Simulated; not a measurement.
**Li$_{4}$BrF$_{3}$ (Pmn2_1) at 2 levels of theory**

One geometry, relaxed with PBE; plane waves with PAW potentials, scalar-relativistic. No spin polarisation. Gaps are the least over mesh and band path; pressure is positive in compression.

```
CELL_PARAMETERS angstrom
6.78814 0.00000 0.00000
0.00000 5.87074 0.00000
0.00000 0.00000 5.34944
ATOMIC_POSITIONS crystal
Li 0.29240 0.63254 0.84649
Li 0.70760 0.63254 0.84649
Li 0.00000 0.25445 0.85003
Li 0.00000 0.85891 0.48146
Li 0.20760 0.36746 0.34649
Li 0.79240 0.36746 0.34649
Li 0.50000 0.74555 0.35003
Li 0.50000 0.14109 0.98146
Br 0.00000 0.84876 0.99586
Br 0.50000 0.15124 0.49586
F 0.25071 0.65262 0.49792
F 0.74929 0.65262 0.49792
F 0.00000 0.21086 0.49885
F 0.24929 0.34738 0.99792
F 0.75071 0.34738 0.99792
F 0.50000 0.78914 0.99885
```

```json
{"level": "PBE", "cutoff (eV)": "420", "k mesh": "4×4×4", "gap (eV)": "5.78", "pressure (GPa)": "0.0"}
```

Task: What comes out on the same cell with r2SCAN?

Result:
```json
{"level": "r2SCAN", "cutoff (eV)": "500", "k mesh": "4×4×4", "gap (eV)": "6.44", "pressure (GPa)": "-1.7"}
```

The cell was found from a proposed guess, not taken from experiment.

Wall time of the runs with 16 atoms in the input, where recorded: PBE cell relaxation (2 runs), 18 to 70 s each; PBE single point, 2.2 min; r2SCAN single point, 3.3 min. They ran on one thread of Intel Xeon 6975P-C (Granite Rapids). The times give a sense of scale, and aren't a controlled comparison. The hosts were shared, and the program was a development build.
